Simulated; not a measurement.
Method: DFT PBE, scalar-relativistic, plane waves, PAW. Settings: cutoff 420 eV, Γ-centred meshes spaced at most about 0.3 Å⁻¹, and about 0.25 Å⁻¹ or finer for metals (2π included), Gaussian smearing. No spin polarisation.

Temperature and zero-point effects are left out.

Two relaxed structures of Ta2NbO3:

A. Space group P6/mmm (No. 191), hexagonal, a = 5.142 Å, c = 3.218 Å. Ta is surrounded by 6 O at 2.19 Å, 3 Ta at 2.97 Å and 3 Nb at 2.97 Å; Nb has 6 Ta at 2.97 Å, 12 O at 3.03 Å and 2 Nb at 3.22 Å; O has 4 Ta at 2.19 Å, 4 O at 2.57 Å and 4 Nb at 3.03 Å.

B. Space group R-3m (No. 166), trigonal, a = 5.108 Å, c = 11.882 Å. Ta has 3 O at 1.97 Å, 3 Nb at 3.03 Å, 3 Ta at 3.24 Å and 1 Nb at 3.29 Å; Nb is surrounded by 6 O at 2.47 Å, 6 Ta at 3.03 Å and 2 Ta at 3.29 Å; O has 2 Ta at 1.97 Å, 2 Nb at 2.47 Å and 4 O at 2.55 Å.

Question: Which is lower in energy, and by how much?

Answer: B is lower, by 126 meV/atom. A has space group P6/mmm (No. 191), 12.3 Å³/atom and no gap on its mesh; B has space group R-3m (No. 166), 14.9 Å³/atom and no gap. Counting O atoms around Nb and Ta (those within 1.25 times the shortest such distance or 1.15 times the sum of covalent radii; the shortest distance is added where it is long for a bond), A has Ta 6, Nb 12 from 3.0 Å and B has Ta 3, Nb 6. The lower one is the more open, so pressure narrows the difference. Both come from invented guesses. The lowest form computed isn't among them: it has space group P1 (No. 1), 12.2 Å³/atom and lies 0.38 eV/atom below the best shown.

Spin–orbit coupling, which can matter for Ta, is left out. In P6/mmm, R-3m an odd number of electrons in the primitive cell allows no gap without spin; a larger cell or a magnetic state could open one. A magnetic state wasn't ruled out in cells without spin, among them P6/mmm, R-3m. Cells relaxed within their symmetry can be saddle points. Some types were kept out of the candidates beforehand, so the set may lack a known form.
